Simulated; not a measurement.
CuScO2 as one 4-atom ordering (R-3m) on the rocksalt lattice was relaxed with 5 functionals in a plane-wave code, cell and atoms free, the symmetry of the start kept (meshes: PBE 8×8×8, r2SCAN 8×8×8, PBEsol 8×8×8, LDA 8×8×8, HSE06 6×6×6). (Calculated; spin-unpolarised; the phase may be known or hypothetical.)

The HSE06 result:
```cif
data_structure
_symmetry_space_group_name_H-M 'R-3m:H'
_symmetry_Int_Tables_number 166
_cell_length_a 3.1642
_cell_length_b 3.1642
_cell_length_c 15.1581
_cell_angle_alpha 90.000
_cell_angle_beta 90.000
_cell_angle_gamma 120.000
_cell_volume 131.44
loop_
_atom_site_label
_atom_site_type_symbol
_atom_site_symmetry_multiplicity
_atom_site_Wyckoff_symbol
_atom_site_fract_x
_atom_site_fract_y
_atom_site_fract_z
_atom_site_occupancy
Cu1 Cu 3 a 0.00000 0.00000 0.00000 1
Sc1 Sc 3 b 0.66667 0.33333 0.83333 1
O1 O 6 c 0.33333 0.66667 0.90371 1
```

The symmetry is R-3m (No. 166, trigonal); a = 3.164 Å, c = 15.158 Å in the conventional setting, 10.95 Å³ an atom. Cu has 6 O at 2.34 Å; Sc has 6 O at 2.12 Å; O has 3 Sc at 2.12 Å and 3 Cu at 2.34 Å.

(1) Order the functionals by the relaxed volume, smallest first.
A. PBE
B. LDA
C. HSE06
D. r2SCAN
E. PBEsol

(2) How does the cell change with PBE?

(3) How does the cell change with LDA?

(4) Held at the r2SCAN cell, what mean stress does LDA find, and does its sign point to its own minimum?

## Answers

(1) B (10.08 Å³/atom), E (10.50 Å³/atom), D (10.76 Å³/atom), C (10.95 Å³/atom), A (11.09 Å³/atom).

(2) a = 3.201 Å, c = 14.999 Å; the volume differs by +1.3 % from HSE06's. Cu has 6 O at 2.33 Å; Sc has 6 O at 2.14 Å; O has 3 Sc at 2.14 Å and 3 Cu at 2.33 Å.

(3) a = 3.147 Å, c = 14.106 Å; the volume differs by -7.9 % from HSE06's. Cu has 6 O at 2.23 Å; Sc has 6 O at 2.10 Å; O has 3 Sc at 2.10 Å and 3 Cu at 2.23 Å.

(4) Yes. LDA -9.05 GPa, and its relaxed volume is -6.3 % from r2SCAN's. Compression counts positive, so a positive stress asks for a larger cell.

Wall times with 4 atoms in the input: PBE band structure, 3.7 s; LDA single point, 3.8 s; PBEsol relaxation, 13 s; LDA relaxation, 16 s; PBE relaxation, 17 s; r2SCAN relaxation, 20 s; HSE06 relaxation, 5.3 min. They ran on 2 threads of Arm Neoverse V2. Launch command: `dft run input.yaml --threads 2 --pin off --max-ram 2211MiB --backend cpu --events-out ev --progress --plain --runs-dir out`. The times give a sense of scale, and aren't a controlled comparison. The hosts were shared with other jobs. The program was a development build.
